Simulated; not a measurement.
All numbers below come from DFT PBE, scalar-relativistic, plane waves, PAW. All cells share a 420 eV cutoff and Γ-centred k meshes spaced about 0.3 Å⁻¹ or finer (0.25 for metals, 2π included). No spin polarisation.

All energies are static (0 K, no zero-point motion).

Compare these two cells of LaLu₂N₃, each relaxed at this level.

A.

```cif
data_structure
_symmetry_space_group_name_H-M 'Immm'
_symmetry_Int_Tables_number 71
_cell_length_a 3.4772
_cell_length_b 4.9770
_cell_length_c 10.5838
_cell_angle_alpha 90.000
_cell_angle_beta 90.000
_cell_angle_gamma 90.000
_cell_volume 183.16
loop_
_atom_site_label
_atom_site_type_symbol
_atom_site_symmetry_multiplicity
_atom_site_Wyckoff_symbol
_atom_site_fract_x
_atom_site_fract_y
_atom_site_fract_z
_atom_site_occupancy
La1 La 2 a 0.00000 0.00000 0.00000 1
Lu1 Lu 4 i 0.50000 0.50000 0.83047 1
N1 N 2 d 0.00000 0.50000 0.00000 1
N2 N 4 j 0.50000 0.00000 0.81900 1
```

B.

```cif
data_structure
_symmetry_space_group_name_H-M 'P-3m1'
_symmetry_Int_Tables_number 164
_cell_length_a 3.4828
_cell_length_b 3.4828
_cell_length_c 8.6265
_cell_angle_alpha 90.000
_cell_angle_beta 90.000
_cell_angle_gamma 120.000
_cell_volume 90.62
loop_
_atom_site_label
_atom_site_type_symbol
_atom_site_symmetry_multiplicity
_atom_site_Wyckoff_symbol
_atom_site_fract_x
_atom_site_fract_y
_atom_site_fract_z
_atom_site_occupancy
La1 La 1 a 0.00000 0.00000 0.00000 1
Lu1 Lu 2 d 0.66667 0.33333 0.65692 1
N1 N 1 b 0.00000 0.00000 0.50000 1
N2 N 2 d 0.66667 0.33333 0.18693 1
```

**Question.** Which is lower in energy, and by how much?

**Answer.** B is lower, by 25 meV/atom. A has La and Lu ordered on rock salt sites, space group Immm (No. 71), 15.3 Å³/atom and no gap on its mesh; B has La and Lu ordered on rock salt sites, space group P-3m1 (No. 164), 15.1 Å³/atom and no gap. In A, La is surrounded by 6 N at 2.49–2.59 Å, 2 La at 3.48 Å and 10 Lu at 3.50–3.53 Å; Lu is surrounded by 6 N at 2.35–2.50 Å, 7 Lu at 3.48–3.59 Å and 5 La at 3.50–3.53 Å; around N on a site of symmetry mmm lie 2 La at 2.49 Å and 4 Lu at 2.50 Å; 1 more site not described. In B, La is surrounded by 6 N at 2.58 Å, 6 La at 3.48 Å and 6 Lu at 3.58 Å; around Lu lie 6 N at 2.42 Å, 9 Lu at 3.37–3.48 Å and 3 La at 3.58 Å; N on a site of symmetry -3m has 6 Lu at 2.42 Å; 1 more site not described. Both come from trial cells of a structure search.

The zero gap of Immm, P-3m1 may come from the functional, which often closes small gaps, or the cell may be a true semimetal. With atoms moved at random, B came back. A had no clear such test and can be a saddle point.

Wall times, where recorded: PBE cell relaxation (2 runs, 6 atoms), 2.7 to 13 min each on one thread; PBE phonon run, 9.3 min on 3 threads. They ran on Intel Xeon at 2.7 GHz. Launch command of the longest: `dft run input.yaml --threads 1 --pin off --max-ram 2560MiB --backend cpu --events-out ev --progress --plain --runs-dir out`. Each time covers all that its run computed. The hosts were shared, and the program was a development build.
